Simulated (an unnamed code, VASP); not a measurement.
# Cross-check of Al27SbN26 (Sb_N) between VASP and the unnamed code, part 2 of 2

Aim: how closely do two programs agree when they are given the same cell, functional and k mesh? Of the first pair: The structure shown is the start of the unnamed-code relaxation below; VASP solves that cell, so the two are compared at the walk's first step.

VASP 6.6.1 and the unnamed code.

So far: Set-up; the unnamed code: relaxation, r2SCAN.

## (3) VASP: single point, r2SCAN, start cell, pair 1

Level of this step: r2SCAN; plane waves and PAW (Al, N, Sb) (VASP).

The same cell, functional and mesh now go to VASP, with its own data sets.

Lines of VASP's logs that name or quote its potential files are left out.

INCAR reads:

```
SYSTEM = Al27SbN26
PREC = Accurate
ENCUT = 580
EDIFF = 1E-06
NELM = 120
ISMEAR = 0
SIGMA = 0.01
LREAL = Auto
ALGO = Normal
METAGGA = R2SCAN
LASPH = .TRUE.
NBANDS = 152
LORBIT = 11
LWAVE = .FALSE.
LCHARG = .FALSE.
ISIF = 2
ISYM = 0
GGA_COMPAT = .FALSE.
EFERMI = MIDGAP
LMIXTAU = .TRUE.
NCORE = 2
```

POSCAR reads:

```
Al27SbN26
1.0
    0.0000000000      6.5541898631      6.5541898631
    6.5541898631      0.0000000000      6.5541898631
    6.5541898631      6.5541898631      0.0000000000
Al N Sb
27 26 1
Direct
    0.0059080528      0.0000844498      0.9953714341
    0.9996386281      0.0021657139      0.3273444232
    0.0036236363      0.9943433131      0.6653377597
    0.9948626755      0.3386293419      0.9985525290
    0.0055968016      0.3347641045      0.3295617834
    0.9937518594      0.3351694940      0.6706123246
    0.9969169340      0.6720537690      0.0017648253
    0.0038512769      0.6703214420      0.3286220029
    0.0016757983      0.6643123850      0.6719867126
    0.3309569215      0.0003229232      0.9960099569
    0.3370254061      0.9974671927      0.3370826214
    0.3293191142      0.0011432382      0.6638210200
    0.3383493683      0.3300537588      0.0023546770
    0.3381953447      0.3308351673      0.3357237959
    0.3356292762      0.3280695318      0.6713766449
    0.3397772336      0.6632336858      0.9980729121
    0.3390033774      0.6655811917      0.3337206498
    0.3349515418      0.6623756850      0.6721015247
    0.6609355375      0.9991382612      0.0020972844
    0.6674324503      0.0004774045      0.3380320141
    0.6695566640      0.9940113880      0.6660735486
    0.6643847052      0.3291946900      0.0059716763
    0.6656435946      0.3346008501      0.3279426664
    0.6670607796      0.3272781297      0.6678614888
    0.6632597759      0.6701364458      0.0041247661
    0.6621135626      0.6673994943      0.3313942753
    0.6663712207      0.6607105669      0.6685484540
    0.0879616722      0.0861751813      0.0789668152
    0.0779213771      0.0826917607      0.4219487927
    0.0772938396      0.0870697236      0.7495532785
    0.0811111687      0.4221221933      0.0847390771
    0.0871703463      0.4136993369      0.4120910527
    0.0832241683      0.4225527575      0.7452605283
    0.0767861491      0.7520114771      0.0848937873
    0.0887269078      0.7452770063      0.4181444324
    0.0774081176      0.7546105016      0.7499615670
    0.4199856210      0.0782399520      0.0810848497
    0.4120150707      0.0866375573      0.4138236848
    0.4170182062      0.0786566320      0.7484986860
    0.4111738531      0.4159070086      0.0884471631
    0.4192893489      0.4212966145      0.7477120899
    0.4126673253      0.7539914319      0.0797129792
    0.4111702676      0.7486810884      0.4188449003
    0.4229012369      0.7458883710      0.7492282193
    0.7551069779      0.0823049852      0.0779219874
    0.7503959456      0.0880974632      0.4107677007
    0.7464364173      0.0890819479      0.7511506537
    0.7545933370      0.4132434453      0.0862622249
    0.7479940469      0.4143952276      0.4143407586
    0.7545539729      0.4193639576      0.7477696103
    0.7460014284      0.7558378844      0.0842075087
    0.7503178276      0.7487760658      0.4224200943
    0.7508076670      0.7469713423      0.7559013552
    0.4117649254      0.4184296698      0.4146209611
```

KPOINTS reads:

```
Points of the shifted mesh
1
Reciprocal
 0.2500000000  0.2500000000  0.2500000000 1
```

PAW data sets: Al, N and Sb (PBE family, release 64).

Run with:

```bash
$ mpirun -np 8 vasp_std
```

Numbers of over 12 decimals in the logs are rounded to 6 here.

Log:

```text
[banner, memory and clock lines left out]
running    8 mpi-ranks, on    1 nodes
[...]
|                                                                             |
|               ----> ADVICE to this user running VASP <----                  |
|                                                                             |
|     You enforced a specific xc type in the INCAR file but a different       |
|     [... a line on the potential file left out ...]
|     I HOPE YOU KNOW WHAT YOU ARE DOING!                                     |
|                                                                             |

 LDA part: xc-table for (None), standard interpolation
 POSCAR, INCAR and KPOINTS ok, starting setup
[...]
entering main loop
       N       E                     dE             d eps       ncg     rms          rms(c)
DAV:   1     0.869691888015E+03    0.86969E+03   -0.10951E+05   304   0.145E+03
DAV:   2    -0.506243992323E+03   -0.13759E+04   -0.13052E+04   368   0.286E+02
DAV:   3    -0.619405020103E+03   -0.11316E+03   -0.11211E+03   368   0.900E+01
DAV:   4    -0.621161584979E+03   -0.17566E+01   -0.17526E+01   352   0.117E+01
[...]
DAV:  21    -0.505314284198E+03   -0.74842E-05   -0.27532E-06   304   0.597E-03    0.268E-03
DAV:  22    -0.505314285453E+03   -0.12547E-05   -0.69281E-07   200   0.312E-03    0.133E-03
DAV:  23    -0.505314285227E+03    0.22619E-06   -0.25269E-07   176   0.212E-03
   1 F= -.50531429E+03 E0= -.50531429E+03  d E =0.000000E+00
```

OUTCAR, selected parts (step 3):

```text
  Total       59.8606186     56.1179707     59.7790713     -1.2060476     -1.9249597      7.8872337
  in kB      170.3196411    159.6707962    170.0876171     -3.4315314     -5.4770308     22.4413120
  external PRESSURE =     166.6926848 kB  Pullay stress =       0.0000000 kB

 POSITION                                       TOTAL-FORCE (eV/Angst)
 -----------------------------------------------------------------------------------
      6.52441      6.56258      0.03928         0.497728     -0.381753     -0.591623
      2.15967      8.69730      6.56602         0.199799      1.078517     -0.096874
     10.87786      4.38450      6.54086         1.447117     -1.069497      0.134025
      8.76414     13.06522      8.73996        -0.487254      0.894032      0.858561
      4.35412      2.19669      2.23079         0.363821     -0.284802     -1.242528
      6.59208     10.90856      8.71000        -1.093860     -0.109069      1.122261
      4.41634      6.54555     10.93875        -0.495978     -0.225142     -0.487899
      6.54727      2.17909      4.41866         0.174059      0.569147     -1.232769
      8.75836      4.41531      4.36501        -0.259973     -1.294868      0.208818
      6.53015      8.69719      2.17127         0.050072      0.598009      0.402036
      8.74689      4.41823      8.74652        -0.372039     -1.600250     -0.897062
      4.35830      6.50923      2.16591         0.029429      0.321243     -0.150212
      2.17867      2.23304      4.38084         0.027396     -1.032360     -0.614003
      4.36875      4.41699      4.38495       -13.583723    -14.054896    -14.266303
[...]
-----------------------------------------------------------------------------------
    total drift:                               -0.004709     -0.024417      0.002590

  FREE ENERGIE OF THE ION-ELECTRON SYSTEM (eV)
  ---------------------------------------------------
  free  energy   TOTEN  =      -505.3142852269 eV

  energy  without entropy=     -505.3142852269  energy(sigma->0) =     -505.31428523

[... 2 further parts left out ...]
[key lines of the parts left out:]
E-fermi :   8.7297
```

The run ends at a pressure of 16.67 GPa, with forces up to 24 eV/Å.

## (4) Comparison

Known differences besides the potentials themselves: VASP keeps PBE cores, the unnamed code makes them for the functional; fixed occupations in the unnamed code, narrow Gaussian smearing in VASP; the data sets hold 226 valence electrons in the unnamed code (on its PAW soft_1 files) and 216 in VASP; the cutoff is 500 eV in the unnamed code and 580 eV in VASP (PREC = Accurate, projectors in real space). Total energies have different zeros and are not compared.

Forces on 7 of the 54 atoms, those with the largest forces and the largest differences (eV/Å; atoms numbered as in POSCAR):

```csv
atom,"unnamed code x, y, z","VASP x, y, z"
Al11,"-0.367, -1.599, -0.890","-0.372, -1.600, -0.897"
Al14,"-13.992, -14.425, -14.642","-13.584, -14.055, -14.266"
Al15,"9.394, 9.404, -9.119","9.214, 9.201, -8.913"
Al17,"11.869, -12.395, 11.704","11.574, -12.111, 11.388"
Al23,"-9.652, 10.897, 10.170","-9.441, 10.733, 9.976"
N50,"0.360, -0.154, -1.859","0.360, -0.159, -1.876"
Sb54,"3.564, 5.129, 0.846","3.414, 4.818, 0.783"
```

The forces differ by 81 meV/Å r.m.s., which is 2.5 % of the r.m.s. force of 3.206 eV/Å (both taken over all components).

## (5) the unnamed code: relaxation, r2SCAN

This run makes the geometry at which the two programs are then compared.

The structure compared here is the end of the unnamed-code relaxation.

This is the run of step 2 again, met here at its other cell.

## (6) VASP: single point, r2SCAN, relaxed atoms in a fixed cell, pair 2

The same cell, functional and mesh now go to VASP, with its own data sets.

INCAR is that of step 3.

POSCAR reads:

```
Al27SbN26
1.0
    0.0000000000      6.5541898600      6.5541898600
    6.5541898600      0.0000000000      6.5541898600
    6.5541898600      6.5541898600      0.0000000000
Al N Sb
27 26 1
Direct
    0.9995432000      0.9998882437      0.9997385229
    0.9998878050      0.9992106663      0.3334295308
    0.9996170137      0.9999740210      0.6666648506
    0.9996981003      0.3335404395      0.9993849511
    0.9998164191      0.3335666143      0.3333109564
    0.9995087445      0.3333599778      0.6665815761
    0.9995237513      0.6670309609      0.9997032851
    0.9994331667      0.6666175263      0.3332733689
    0.9994061610      0.6666810864      0.6666923838
    0.3331705187      0.9993946137      0.9999145159
    0.3332423476      0.9996739293      0.3335180141
    0.3332511282      0.9993985264      0.6667093662
    0.3331598360      0.3336301374      0.9998259583
    0.3157686058      0.3155144456      0.3156883138
    0.3158572823      0.3153674200      0.7195188429
    0.3331901944      0.6666635599      0.9994254385
    0.3160282812      0.7185540544      0.3159077135
    0.3331857941      0.6667833140      0.6667779460
    0.6663122997      0.9999734763      0.9998717558
    0.6666307501      0.9992759973      0.3333555780
    0.6666754608      0.9992183910      0.6667917783
    0.6665905131      0.3333491519      0.9994121182
    0.7200146244      0.3151215408      0.3154615070
    0.6666564971      0.3333457191      0.6666630371
    0.6666421575      0.6666472843      0.9993983184
    0.6666659693      0.6666372481      0.3333007875
    0.6665089986      0.6664696566      0.6665236020
    0.0834960006      0.0838185765      0.0837470392
    0.0836986241      0.0840006497      0.4154648079
    0.0835027828      0.0836712149      0.7498678063
    0.0836666263      0.4157755601      0.0838101115
    0.0741426852      0.4169405270      0.4168715144
    0.0740699789      0.4169755935      0.7591205199
    0.0834394334      0.7500195548      0.0835499991
    0.0741969395      0.7589050119      0.4169157929
    0.0834295079      0.7500720359      0.7498032598
    0.4151411764      0.0840385254      0.0839572150
    0.4168849592      0.0737945799      0.4170000047
    0.4168433239      0.0735383350      0.7596536248
    0.4168602912      0.4169837995      0.0740429637
    0.4169244695      0.4171534900      0.7592826867
    0.4168152264      0.7590723897      0.0740739993
    0.4169505716      0.7591063437      0.4171001069
    0.4168951769      0.7499991452      0.7500375462
    0.7496732764      0.0836420572      0.0836197520
    0.7595986650      0.0733160476      0.4170048847
    0.7496586666      0.0836414793      0.7499230609
    0.7594233014      0.4169222496      0.0736965153
    0.7592625343      0.4169892498      0.4169684095
    0.7500444144      0.4169112624      0.7499662544
    0.7495992626      0.7500343946      0.0835743180
    0.7500161285      0.7498725616      0.4169333847
    0.7500197262      0.7499119222      0.7500412305
    0.4173492644      0.4158897491      0.4168680502
```

KPOINTS is that of step 3.

Run with:

```bash
$ mpirun -np 8 vasp_std
```

Log:

```text
[banner, memory and clock lines left out]
running    8 mpi-ranks, on    1 nodes
[...]
[... a notice as in an earlier step ...]

 LDA part: xc-table for (None), standard interpolation
 POSCAR, INCAR and KPOINTS ok, starting setup
[...]
entering main loop
       N       E                     dE             d eps       ncg     rms          rms(c)
DAV:   1     0.852014090085E+03    0.85201E+03   -0.10955E+05   304   0.145E+03
DAV:   2    -0.519592822419E+03   -0.13716E+04   -0.13010E+04   368   0.287E+02
DAV:   3    -0.635088658888E+03   -0.11550E+03   -0.11436E+03   368   0.907E+01
DAV:   4    -0.637134945209E+03   -0.20463E+01   -0.20407E+01   352   0.126E+01
[...]
DAV:  21    -0.520664882553E+03   -0.15656E-04   -0.79216E-06   352   0.107E-02    0.627E-03
DAV:  22    -0.520664881042E+03    0.15109E-05   -0.93124E-07   224   0.335E-03    0.303E-03
DAV:  23    -0.520664880777E+03    0.26471E-06   -0.19718E-07   200   0.157E-03
   1 F= -.52066488E+03 E0= -.52066488E+03  d E =0.000000E+00
```

From OUTCAR (step 6):

```text
  Total       36.2789757     36.2849664     36.2719827     -2.9506021     -2.9839020     -2.9669912
  in kB      103.2234926    103.2405379    103.2035958     -8.3952605     -8.4900077     -8.4418919
  external PRESSURE =     103.2225421 kB  Pullay stress =       0.0000000 kB

 POSITION                                       TOTAL-FORCE (eV/Angst)
 -----------------------------------------------------------------------------------
     13.10593     13.10367     13.10465         0.001806      0.007372      0.004269
      8.73438      8.73881     13.10247         0.002770     -0.012206      0.010511
     10.92347     10.92113     13.10570         0.007271      0.006605     -0.001386
      8.73625     13.10237      8.73830        -0.000303      0.013313     -0.014483
      4.37084      8.73757      8.73925        -0.018989     -0.005502     -0.015529
      6.55381     10.91987      8.73587        -0.000888      0.003544     -0.003565
     10.92409     13.10331     10.92292         0.001466      0.008518      0.000597
      6.55347      8.73481     10.91961        -0.002912      0.000593      0.006860
      8.73918     10.91993     10.91985        -0.002149     -0.003769     -0.001400
     13.10385      8.73729      8.73388         0.011424     -0.004248      0.001130
      8.73799      4.37007      8.73619        -0.008009     -0.024007     -0.003057
     10.91999      6.55393      8.73444         0.007974     -0.003029     -0.002820
      8.73972      8.73664      4.37027        -0.012153      0.001419     -0.019420
      4.13702      4.13869      4.13755        -0.044001     -0.049484     -0.047086
[...]
-----------------------------------------------------------------------------------
    total drift:                                0.000346     -0.003328     -0.002003

  FREE ENERGIE OF THE ION-ELECTRON SYSTEM (eV)
  ---------------------------------------------------
  free  energy   TOTEN  =      -520.6648807772 eV

  energy  without entropy=     -520.6648807772  energy(sigma->0) =     -520.66488078

[... 2 further parts left out ...]
[key lines of the parts left out:]
E-fermi :   9.3476
```

The run ends at a pressure of 10.32 GPa, with forces up to 0.092 eV/Å.

## (7) Comparison

What differs besides the data sets and the points named for the pairs above, as far as they apply: the data sets hold 226 valence electrons in the unnamed code (on its PAW soft_1 files) and 216 in VASP. Total energies have different zeros and are not compared.

The two programs side by side:

```csv
quantity,unnamed code,VASP,difference
gap on the k mesh (eV),2.482,2.452,+0.029
```

The largest component of a force difference here is 44 meV/Å. A gap on the mesh is an upper bound, since the band edges may lie between its points.

## (8) Results

```
r.m.s. force difference (single point, r2SCAN, start cell, pair 1)                    : 2.5 % of the r.m.s. force
r.m.s. force difference (single point, r2SCAN, relaxed atoms in a fixed cell, pair 2) : 12 meV/Å
```

The r.m.s. force difference is 12 meV/Å (single point, r2SCAN, relaxed atoms in a fixed cell, pair 2), at about the 12 meV/Å picked in this series as the mark of a large difference. The data sets hold unlike numbers of valence electrons (226 in the unnamed code and 216 in VASP), so part of the differences may come from the potentials. What causes the difference of the single point, r2SCAN, relaxed atoms in a fixed cell, pair 2 pair stays open here. VASP runs on this material, other cells and data sets included, that failed, so that no pair exists: single point, r2SCAN (timeout). How closely two codes agree says nothing of how well the functional describes the real material.

[Lines on the potential files, build, host, timing and source positions are cut from VASP's logs without a mark.]

[Logs are printed without paths, hosts, clocks, repeated set-up lines and the standing remarks that a program may print on its own settings, such as how far it seeks lower states.]

[Hosts, paths, dates, database ids (printed as entryN), source tags and the programs' standing remarks are cut or masked in the printed files.]

[VASP runs that did not converge can be left out without a line of their own.]
